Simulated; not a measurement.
Input

```yaml
crystal:
  lattice:
    - [-1.5465756364, 1.5465756364, 1.5465756364]
    - [1.5465756364, -1.5465756364, 1.5465756364]
    - [1.5465756364, 1.5465756364, -1.5465756364]
  atoms:
    - { symbol: Si, position: [0.0, 0.0, 0.0] }
hamiltonian:
  xc: rpbe
  pseudopotentials:
    kind: paw
    paw:
      Si: "pseudopotentials/Si.paw"
basis:
  ecutwfc: 420
  fft_grid_basis: typed
kpoints:
  mp_grid: { grid: [16, 16, 16], shift: [0, 0, 0] }
magnetization:
  spin_polarized: false
scf:
  occupations: { method: fermi_dirac, width: 0.1 }
  lower_state_search: "off"
output:
  stress: true
```

Terminal output

```
Engine: dft, x86_64-unknown-linux-gnu
Pseudopotentials: kind: paw
Pseudopotential: Si, paw, valence charge 4, recommended cutoff 420 eV (normal) 
Functional definition: RPBE
  parameter kappa = 0.804
  parameter beta = 0.06672455060314922
  exchange = rpbe_x(kappa = kappa, mu = beta*pi^2/3)
  correlation = pbe_c(beta = beta)
Crystal: 1 atoms, lattice volume = 14.797 Å³
Basis set: ecut = 420 eV, 321 PW (Γ)
Bands: 6, of which v1, the nominal top of the filled ones, is band 2 counted from 1 (1 counted from 0)
Symmetry: 48 space group operations
Space group: Im-3m (ITA 229), of the structure as read, at distance tolerance 2.5e-5 Å
k-points: 145 of 4096
Non-local potential: Si, projectors of the file, l = 0: 2, l = 1: 2, l = 2: 2
PAW form: soft (Blöchl's): semilocal exchange-correlation on the pseudo side does not see the compensation charge
PAW frozen core: Si, regenerated for the run's functional, and the local potential with it (the file was generated under x = pbe(κ = 0.804, μ = 0.2195149727645171), c = pbe(β = 0.06672455060314922))
PAW one-centre angular grid: Si, 110 points (default); XC on 64 Gauss nodes
Initial density: superposition of atomic densities (neutral atoms: chi_scale 0, normalization atom), corrected by the library's trained network
Initial wavefunctions: pseudopotential atomic-orbital guess
Functional: x = rpbe, c = pbe(β = 0.06672455060314922)
SCF iter   1: F=—  HF=-638.356007 eV  |F-HF|=—  |Δ(HF+E_count)|=         —  Δρ=3.21e-3  dr2=1.31e-3  ethr=1.77e-3  ⟨swp⟩=5.0  Hψ=8234  notcnv=0
SCF iter   2: F=—  HF=-638.355752 eV  |F-HF|=—  |Δ(HF+E_count)|=   2.56e-4  Δρ=1.49e-3  dr2=2.68e-4  ethr=3.28e-5  ⟨swp⟩=1.1  Hψ=2044  notcnv=0
SCF iter   3: F=—  HF=-638.355715 eV  |F-HF|=—  |Δ(HF+E_count)|=   3.75e-5  Δρ=7.46e-5  dr2=5.29e-7  ethr=6.70e-6  ⟨swp⟩=2.0  Hψ=1141  notcnv=0
SCF iter   4: F=—  HF=-638.355715 eV  |F-HF|=—  |Δ(HF+E_count)|=   8.82e-7  Δρ=1.87e-5  dr2=3.80e-8  ethr=1.32e-8  ⟨swp⟩=2.2  Hψ=1152  notcnv=0
iter 5 did not close the SCF: its close was put off for the readings that it lacked (scf_convergence_deferred on its scf_iter line)
SCF iter   5: F=-638.355715 eV  HF=-638.355715 eV  |F-HF|=2.15e-10  |Δ(HF+E_count)|=   4.57e-9  Δρ=3.08e-6  dr2=1.07e-9  ethr=9.50e-10  ⟨swp⟩=1.4  Hψ=906  notcnv=0
SCF iter   6: F=-638.355715 eV  HF=-638.355715 eV  |F-HF|=2.16e-12  |Δ(HF+E_count)|=  1.38e-10  Δρ=2.88e-7  dr2=9.12e-12  ethr=2.67e-11  ⟨swp⟩=1.2  Hψ=2405  notcnv=0
SCF 1 converged in 6 iterations: F = -638.355715 eV  dr2 = 9.12e-12
SCF converged after 6 iterations
Free energy (F): -638.355715 eV
Harris-Foulkes:  -638.355715 eV  (|F-HF|=2.16e-12)
Internal energy: -638.338257 eV  (E = F + TS)
E sigma→0 (E₀):  -638.346986 eV
Entropy (-TS):   -0.017459 eV (-17.459 meV/atom)
Fermi energy:    10.372710 eV
--- Per-component energies (eV) ---
  E_band       = 19.519945
  E_kinetic    = 40.453985
  E_local      = 2.504420  (includes V_loc(G=0)·N_el)
  E_nonlocal   = 24.772499
  E_hartree    = 0.401397
  E_xc         = -55.873048
  E_vxc        = -47.442799  (∫ρ·V_xc dr)
  E_paw        = -515.038819  (= ΣΔE_a)
  E_vpaw       = -1.570963  (= ΣTr[D̂ρ^β])
  E_aug_tail   = 0.000007  (compensation charges beyond the density's cutoff)
  E_ewald      = -135.534714
  E_core_change = -0.023983  (= ΣΔE_core)
  E_smearing   = -0.017459  (= −TS)
  E_closure    = 0.000000  (closes the sum)
  Σ components = -638.355715   (vs F -638.355715, Δ=0.00e0)
--- Stress (GPa, compression-positive) ---
        0.198392      -0.000000       0.000000
       -0.000000       0.198392       0.000000
       -0.000000      -0.000000       0.198392
  P = ⅓ Tr σ = 0.1984 GPa (1.984 kbar)
```

The RPBE equation of state behind this took 0.39 s (wall time) on 2 threads of AMD EPYC 9R45 (Zen 5). The host was shared, and the program was a development build.
